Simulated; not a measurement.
# Phonon-limited resistivity of LaGa3Cu (I4mm), part 2 of 3

Aim: how strongly do electrons couple to phonons in LaGa3Cu (I4mm), and what resistivity does that give?

DFT PBE, scalar-relativistic, plane waves, PAW.

So far. Step 3 (Relaxing cell and atoms): The largest force is now 0.0042 eV/Å and the largest stress component 0.027 GPa. Step 4 (Relaxing tightly for phonons): The largest force is now 2.8e-4 eV/Å and the largest stress component 0.0068 GPa, small enough for phonons. The relaxed cell has a = 4.319, c = 10.475 Å (conventional setting).

## (5) Resistivity: q 3×3×3, k 9×9×9, scattering 16×16×16

Phonons, couplings and the Boltzmann equation in one run.

The input, input.yaml:

```yaml
crystal:
  lattice:
    - [-2.1597348054, 2.1597348054, 5.23748853]
    - [2.1597348054, -2.1597348054, 5.23748853]
    - [2.1597348054, 2.1597348054, -5.23748853]
  atoms:
    - { symbol: La, position: [0.1417770268, 0.1417770268, 0.0] }
    - { symbol: Ga, position: [0.8921099504, 0.3921099504, 0.5] }
    - { symbol: Ga, position: [0.3921099504, 0.8921099504, 0.5] }
    - { symbol: Ga, position: [0.7380273272, 0.7380273272, 0.0] }
    - { symbol: Cu, position: [0.5068757452, 0.5068757452, 0.0] }
kpoints:
  mp_grid: { grid: [9, 9, 9] }
hamiltonian:
  xc: pbe
scf:
  occupations: { method: methfessel_paxton, width: 0.2 }
output:
  eigenvalues: true
phonons:
  method: dfpt
  qmesh: [3, 3, 3]
  temperatures: { t_max: 1000, t_step: 50 }
  qpath:
    path:
      - [0.0, 0.0, 0.0]
      - [0.0, 0.0, 0.5]
      - [0.25, 0.25, 0.25]
      - [0.0, 0.5, 0.0]
      - [0.0, 0.0, 0.0]
      - [0.5, 0.5, -0.5]
    npoints: 6
  electrical_resistivity:
    mesh: [16, 16, 16]
    temperatures: [20.0, 50.0, 80.0, 100.0, 150.0, 200.0, 273.0, 300.0, 400.0, 500.0, 600.0, 800.0]
  superconductivity: { mesh: [16, 16, 16] }
```

The run is started by

```bash
$ dft run input.yaml --threads 16 --pin off --max-ram 61440MiB --backend cuda --events-out ev --progress --plain --runs-dir out
```

Numbers of over 12 decimals in the logs are rounded to 6 here.

Output:

```text
[...]
Crystal: 5 atoms, lattice volume = 97.720 Å³
Basis set: ecut = 420 eV, 1905 PW (Γ), exchange–correlation on 90×90×90 points (8 copies of the dense FFT grid, shifted against one another)
Bands: 42, of which v1, the nominal top of the filled ones, is band 35 counted from 1 (34 counted from 0)
Symmetry: 8 space group operations
k-points: 75 of 729 (time reversal used)
[...]
SCF iter   1: F=—  HF=-24227.100048 eV  |F-HF|=—  |Δ(HF+E_count)|=         —  Δρ=1.75e-3  dr2=4.83e-3  ethr=1.77e-3  ⟨swp⟩=5.1  Hψ=10281  notcnv=0
[...]
SCF iter   2: F=—  HF=-24227.099910 eV  |F-HF|=—  |Δ(HF+E_count)|=   1.38e-4  S|Δr|=    0.00e0  Δρ=1.16e-3  dr2=2.51e-3  ethr=7.00e-6  ⟨swp⟩=2.5  Hψ=6278  notcnv=0
[...]
SCF iter  14: F=-24227.099849 eV  HF=-24227.099849 eV  |F-HF|=3.64e-12  |Δ(HF+E_count)|=  3.64e-12  S|Δr|=    0.00e0  Δρ=2.71e-8  dr2=6.71e-13  ethr=1.00e-12  ⟨swp⟩=4.6  Hψ=15139  notcnv=0
SCF 1 converged in 14 iterations: F = -24227.099849 eV  dr2 = 6.71e-13
[...]
phonons: the bands overlap, so this run is a metal and interpolates without the dipole-dipole term. If the crystal is really an insulator or semiconductor, its LO-TO splitting is missing
[...]
NSCF: frozen V_eff on 75 k-points, pencils in batches of 32, up to order 168
[...]
NSCF: frozen V_eff on 75 k-points
[...]
DFPT response loops at q = (0, 0, 0) (fractional): preconditioner auto → Kerker (q_TF=auto, 2.575 Å⁻¹) (partly filled bands, converged f_vac=0.000); β = 1.00, the filter's whole step (`scf.mixing.beta` (0.50) is not read by the response loops under this deck's `scf.mixing.preconditioner`; to damp them name `kerker` or `kerker_dos`, under which they read `scf.mixing.beta`, and type it under 1.00, their step now; both keys bind the ground state too); Anderson in place of MSR1; while a model of the screening serves, it and β = 1 on shorter waves in the place of filter and β
[...]
SCF 2 converged in 14 iterations: F = -24227.099849 eV  dr2 = 6.59e-13
[...]
SCF converged after 14 iterations
[...]
Hall coefficient in a weak field at 50 K (a third of the trace): 2.163e-10 m³/C (as a tensor it moves by 8.2 % between the two finest meshes); by each state's relaxation time: 2.121e-10 m³/C; by a constant relaxation time: 2.001e-10 m³/C
  mean free path at 80 K (of a tensor a third of its trace): 44.5 nm by what each carries, 37.6 by the Fermi surface alone
[...]
the resistivity times a path that all electrons share, by the Fermi surface of the deck's mesh alone (a third of the trace): 1.606e-15 Ω·m²
  not converged in the mesh (λ; λ_tr; the resistivity at 20 K by 23.42 %; the resistivity at 50 K by 21.49 %; the resistivity at 80 K by 21.21 %; the resistivity at 100 K by 20.89 %; the resistivity at 150 K by 19.85 %; the resistivity at 200 K by 18.67 %; the resistivity at 273 K by 17.02 %; the resistivity at 300 K by 16.44 %; the resistivity at 400 K by 14.66 %; the resistivity at 500 K by 13.27 %; the resistivity [...]
  vibrations of 27 cells: unjudged by the run; compare a larger repeat
  the changes of the potential over all sites missed a rigid shift's by 0.00 % (the site terms' by 0.00 %)
  at the force constants' own smearing the fine mesh and the k-points of their solves give squared frequencies that differ by 3.4 % of the larger at the most, at (0, 0, 0)
--- Superconductivity: potentials and phonons of a 3×3×3 supercell ---
           mesh         λ    ħω_log (meV)  μ* declared at (meV)
       16×16×16    0.4175          12.125               14.497
          8×8×8    0.3364          12.326               14.670
          4×4×4    0.2672          12.510               14.848
  λ by the species' shares of the modes' patterns: La 0.1002, Ga 0.2438, Cu 0.0734
  with the Fermi level up to 28.7 meV (the hardest mode) off, states and modes as they are: density of states 0.9262 to 0.9949 /eV of one spin and cell, λ 0.3997 to 0.4259
  transition temperature on the deck's mesh (K), isotropic and anisotropic, restricted to the Fermi surface (FSR) and over the full bandwidth (FBW), and the last with the density of states resolved in a narrower window:
        μ*   McMillan   Allen–Dynes      iso. FSR      iso. FBW    aniso. FSR    aniso. FBW  narrow window
      0.08      1.117         1.138         1.031         1.034         1.090         1.092          1.092
      0.10      0.747         0.760         0.669         0.670         0.720         0.721          0.722
      0.12      0.463         0.471         0.404         0.404         0.447         0.446          0.447
      0.13      0.352         0.357         0.304         0.303         0.342         0.341          0.342
      0.14      0.260         0.264         0.223         0.222         0.256         0.255          0.256
      0.16      0.128         0.129         0.109         0.108         0.133         0.131          0.133
      0.20      0.016         0.016    none_found    none_found    none_found    none_found     none_found
  none_found: no transition down to 0.1 K
  isotope coefficients −∂ln Tc/∂ln M under μ* = 0.13, the force constants as they are, of the isotropic transitions restricted to the Fermi surface and over the full bandwidth: La 0.076 and 0.077, Ga 0.118 and 0.119, Cu 0.054 and 0.055
  gaps at the Fermi level over the full bandwidth under μ* = 0.1, 0.180 K: 0.062 to 0.130 meV
[...]
not converged in the mesh (λ, the transition temperature): between neighbouring meshes, the two finest first, λ moves by 19.43 % and 20.55 % and the anisotropic transition temperature over the full bandwidth at μ* = 0.13 by (not known) and nothing (neither mesh has one); converged means that the two finest part by at most 2.00 % and 5.00 %
  vibrations of 27 cells: unjudged by the run; compare a larger repeat
[...]
```

Elapsed: 1.8 min, on 1 × NVIDIA GB200 with 16 threads of Arm Neoverse V2, shared host; peak memory 7.9 GiB; 13 min of CPU time.

The column dr2 measures how far the density is from self-consistency, as an energy; F and HF (Harris–Foulkes) agree once it is small.

This step gave:

* zero-point energy: 0.1236 eV/cell
* share of imaginary modes in the plain interpolation between solved wavevectors: 0
* highest frequency, solved or plainly interpolated: 231 cm⁻¹
* Debye temperature (second moment): 264 K
* resistivity at 300 K: 22.39 μΩ cm, mean of the axes
* coupling constant λ: 0.4175
* density of states at the Fermi level: 0.9711 states/eV a spin and cell
* log mean phonon energy ħω_log: 12.12 meV
* transport coupling constant λ_tr: 0.41, 0.41, 0.4223 (xx, yy, zz)
* Drude plasma energy: 5.034, 5.034, 4.024 eV (xx, yy, zz)
* resistivity times mean free path: 14.18, 14.18, 19.84 × 10⁻¹⁶ Ω m² (xx, yy, zz)
* second-moment phonon energy ħω₂: 14.50 meV

Resistivity, by row:

| T (K) | ρ_xx (μΩ cm) | ρ_yy | ρ_zz | ρ by Ziman's lowest order, mean | ρ by relaxation times, mean | within 2 % of the coarser mesh |
| --- | --- | --- | --- | --- | --- | --- |
| 20 | 0.07746 | 0.07746 | 0.151 | 0.1663 | 0.1083 | no |
| 50 | 1.41 | 1.41 | 2.478 | 2.019 | 1.759 | no |
| 80 | 3.56 | 3.56 | 5.966 | 4.6 | 4.359 | no |
| 100 | 5.054 | 5.054 | 8.346 | 6.357 | 6.158 | no |
| 150 | 8.666 | 8.666 | 14.08 | 10.63 | 10.5 | no |
| 200 | 12.1 | 12.1 | 19.53 | 14.74 | 14.63 | no |
| 273 | 16.91 | 16.91 | 27.16 | 20.53 | 20.41 | no |
| 300 | 18.64 | 18.64 | 29.9 | 22.62 | 22.49 | no |
| 400 | 24.9 | 24.9 | 39.73 | 30.2 | 29.98 | no |
| 500 | 30.97 | 30.97 | 49.15 | 37.55 | 37.21 | no |
| 600 | 36.92 | 36.92 | 58.26 | 44.74 | 44.25 | no |
| 800 | 48.64 | 48.64 | 75.86 | 58.85 | 58.03 | no |

By its own test the run is not converged in the mesh. λ = 0.417 and 22.4 μΩ cm at 300 K. The run's own test puts 16 % between its two finest meshes on the component of the resistivity at 300 K that moves most, so it is not converged. By the run's own test λ moves by 19 % between its two finest scattering meshes.

(Part 2 of 3 ends here.)

[Logs are printed without paths, hosts, clocks, repeated set-up lines and the standing remarks that a program may print on its own settings, such as how far it seeks lower states.]

[Hosts, paths, dates, database ids (printed as entryN), source tags and the programs' standing remarks are cut or masked in the printed files.]
